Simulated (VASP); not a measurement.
Mg2Sn in VASP 6.6.1, single-point calculation

INCAR

```
LASPH = .TRUE.
SIGMA = 0.02
NSW = 0
ISMEAR = -1
ISIF = 2
LREAL = .FALSE.
IBRION = -1
LWAVE = .FALSE.
ENCUT = 520
NELM = 120
PREC = Accurate
NBANDS = 16
GGA = PE
MAGMOM = 2 2 2
ISPIN = 2
LCHARG = .FALSE.
EDIFF = 0.0001
```

KPOINTS

```
KPOINTS created by Atomic Simulation Environment
0
Gamma
6 6 6
0 0 0
```

POSCAR

```
Sn Mg
 1.0000000000000000
     0.1006092539000000    3.3791464775000000    3.3791464775000000
     3.3791464775000000    0.1006092539000000    3.3791464775000000
     3.3791464775000000    3.3791464775000000    0.1006092539000000
 Sn  Mg
   1   2
Cartesian
  0.0000000000000000  0.0000000000000000 -0.0000000000000000
  1.6998953510148631  1.6998953510148631  1.6998953510148629
  5.1590068578851360  5.1590068578851360  5.1590068578851369
```

The recommended PBE PAW datasets give the neutral cell 18 valence electrons.

Command

```
mpirun -np 1 vasp_std
```

Predict the outcome of this run.

It converged. Results: pressure 3.3 GPa; largest force 0.03 eV/Å; magnetic moment of the cell 0.00 μB.

OSZICAR

```
N       E                     dE             d eps       ncg     rms          rms(c)
DAV:   1     0.974889831729E+02    0.97489E+02   -0.85727E+03  2064   0.121E+03
DAV:   2     0.234335883153E+01   -0.95146E+02   -0.92423E+02  2208   0.300E+02
DAV:   3    -0.505968680639E+01   -0.74030E+01   -0.73718E+01  2688   0.743E+01
DAV:   4    -0.524914570072E+01   -0.18946E+00   -0.18943E+00  2424   0.129E+01
DAV:   5    -0.525734823481E+01   -0.82025E-02   -0.82024E-02  3024   0.242E+00    0.119E+01
DAV:   6    -0.736172918490E+01   -0.21044E+01   -0.10884E+00  2184   0.594E+00    0.415E+00
DAV:   7    -0.735961791780E+01    0.21113E-02   -0.19655E-01  2464   0.325E+00    0.158E+00
DAV:   8    -0.733847444462E+01    0.21143E-01   -0.50966E-02  2576   0.173E+00    0.843E-01
DAV:   9    -0.733637813052E+01    0.20963E-02   -0.80072E-03  2576   0.741E-01    0.303E-01
DAV:  10    -0.733656261728E+01   -0.18449E-03   -0.73984E-04  2496   0.265E-01    0.132E-01
DAV:  11    -0.733682342702E+01   -0.26081E-03   -0.38511E-04  2160   0.176E-01    0.306E-02
DAV:  12    -0.733681599840E+01    0.74286E-05   -0.68175E-05  1464   0.904E-02
   1 F= -.73368160E+01 E0= -.73365405E+01  d E =-.550990E-03  mag=     0.0000
```

On sound settings PBE gives a gap of -0.32 eV on its mesh and a pressure of 3.2 GPa for the intended cell.

Time and hardware: the VASP run behind this (3 atoms in its input) took 50 s (wall time) on one MPI rank of Intel Xeon Platinum 8488C. The host was shared with other jobs, which can slow a run.
